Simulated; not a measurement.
Computed with an electronic-structure code, DFT PBE, scalar-relativistic, plane waves, PAW. Settings: cutoff 420 eV, Γ-centred meshes spaced at most about 0.3 Å⁻¹, and about 0.25 Å⁻¹ or finer for metals (2π included), Gaussian smearing. No spin polarisation.

All energies are static (0 K, no zero-point motion).

Two forms of B3C2 were relaxed alike.

1.

```xyz
15
Lattice="2.8717 1.6580 3.9124 -2.8717 1.6580 3.9124 0.0000 -3.3159 3.9124" Properties=species:S:1:pos:R:3 pbc="T T T"
B    -0.8850    0.5109    1.3557
B     0.8850    0.5109    1.3557
B     0.0000   -1.0219    1.3557
B     1.3645    0.7878    4.2078
B     0.0000   -1.5756    4.2078
B     1.5085   -0.8710    7.3005
B    -1.5085   -0.8710    7.3005
B     0.0000    1.7419    7.3005
B    -1.3645    0.7878    4.2078
C    -1.5835    0.9142    2.7001
C     1.5835    0.9142    2.7001
C     0.0000   -1.8284    2.7001
C     0.0000    0.0000    5.9575
C     0.0000    0.0000    4.6426
C     0.0000    0.0000    7.2625
```

2.

```xyz
5
Lattice="1.3696 0.7907 7.2213 -1.3696 0.7907 7.2213 0.0000 -1.5815 7.2213" Properties=species:S:1:pos:R:3 pbc="T T T"
B     0.0000    0.0000    8.7834
B     0.0000    0.0000   12.8805
B     0.0000    0.0000    0.0000
C     0.0000    0.0000   20.1417
C     0.0000    0.0000    1.5222
```

Question: Which is lower in energy, and by how much?

Answer: Cell 2 is lower, by 212 meV/atom. Cell 1 has space group R3m (No. 160), 7.5 Å³/atom and no gap on its mesh; cell 2 has space group R-3m (No. 166), 9.4 Å³/atom and no gap. Counting C atoms around B (those within 1.25 times the shortest such distance or 1.15 times the sum of covalent radii, 1.27 where that leaves under three; a slash parts the counts of unlike sites), cell 1 has B 1/2/3 and cell 2 has B 2/3. Cell 1 holds B–B units of three or more atoms (shortest 1.77 Å) and C–C units of three or more atoms (shortest 1.31 Å); in cell 2 the shortest B–B distance is 2.22 Å, near bonding range too and the shortest C–C distance is 2.74 Å. Even the lower one lies +0.20 eV/atom against the reference forms of the elements (uncorrected), so neither is stable at this level. In cell 1, B on its first site is surrounded by 1 C at 1.57 Å, 4 B at 1.77–1.85 Å and 1 B at 1.96 Å; around B on its second site lie 1 C at 1.53 Å, 1 C at 1.63 Å and 4 B at 1.85 Å; around C on a site of symmetry m lie 2 B at 1.53–1.57 Å and 2 B at 1.68 Å; 4 more sites not described. In cell 2, B on a site of symmetry 3m is surrounded by 3 C at 1.58 Å; around B on a site of symmetry -3m lie 2 C at 1.52 Å; C is surrounded by 4 B at 1.52–1.58 Å. Both come from invented guesses.

Weakly bound directions are ill-defined at this level, which has no dispersion term (R-3m), and this can change margins and order among such cells. In R3m, R-3m an odd number of electrons in the primitive cell allows no gap without spin; a larger cell or a magnetic state could open one. Cells relaxed within their symmetry can be saddle points.
